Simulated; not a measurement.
Notes on SbRh

```yaml
crystal:
  lattice:
    - [5.26768, 0.00000, 0.00000]
    - [0.00000, 5.24471, 0.00000]
    - [2.48982, 0.00000, 5.71569]
  atoms:
    - { symbol: Rh, position: [0.20000, 0.85010, 0.10060] }
    - { symbol: Rh, position: [0.30000, 0.35010, 0.39940] }
    - { symbol: Rh, position: [0.80000, 0.14990, 0.89940] }
    - { symbol: Rh, position: [0.70000, 0.64990, 0.60060] }
    - { symbol: Sb, position: [0.19700, 0.86200, 0.60600] }
    - { symbol: Sb, position: [0.30300, 0.36200, 0.89400] }
    - { symbol: Sb, position: [0.80300, 0.13800, 0.39400] }
    - { symbol: Sb, position: [0.69700, 0.63800, 0.10600] }
```

The numbers come from plane-wave PAW DFT: PBE, no spin polarisation, 420 eV, 6×6×5 Γ-centred k points, fermi-dirac occupations (width 0.1 eV). Nothing was relaxed.

(1) Is it stable against the elements?

(2) Describe some of the short contacts.

(3) Is the cell too large or too small?

(4) Is there a gap?

(5) Which atom feels the largest force, and which way?

(6) Which element gives electrons and which takes them?

Origin: a known structure type with other elements, at an estimated volume, so it need not be a known compound.

Answers

(1) -0.14 eV an atom against the elements' usual phases (free molecules for gases, crystals otherwise, with no correction for O₂ or N₂), so it is bound against them; other compounds may still compete. Relaxing would lower it.

(2) Rh–Sb at 2.64 Å: least valence density 0.43 e/Å³ and ELF 0.38 there. Both are smooth PAW fields, read partly inside the augmentation spheres.

(3) The pressure is -5.6 GPa (compression positive), so with the atoms held at these fractions the cell would first shrink; the forces are large, so a full relaxation may end otherwise. The principal stresses -8.7, -6.4, -1.6 GPa differ, so its shape would change too.

(4) It is a metal, with about 5.7 states/eV a cell as the mean within 0.25 eV of the Fermi level, mostly Rh d (63 %) and Sb p (23 %).

(5) The largest is on Sb5 (and as large on other atoms): 0.89 eV/Å, components (0.02, -0.63, -0.63). It makes 150° with the line to a nearest neighbour, Rh3 at 2.64 Å, pointing away from it.

(6) Bader charges in e: Sb +0.38, Rh -0.38. In the mean Sb gives up most and Rh takes most.

Cost: the run behind this (8 atoms in its input) took 87 s of wall time on one thread (processor not recorded). The program was a development build.
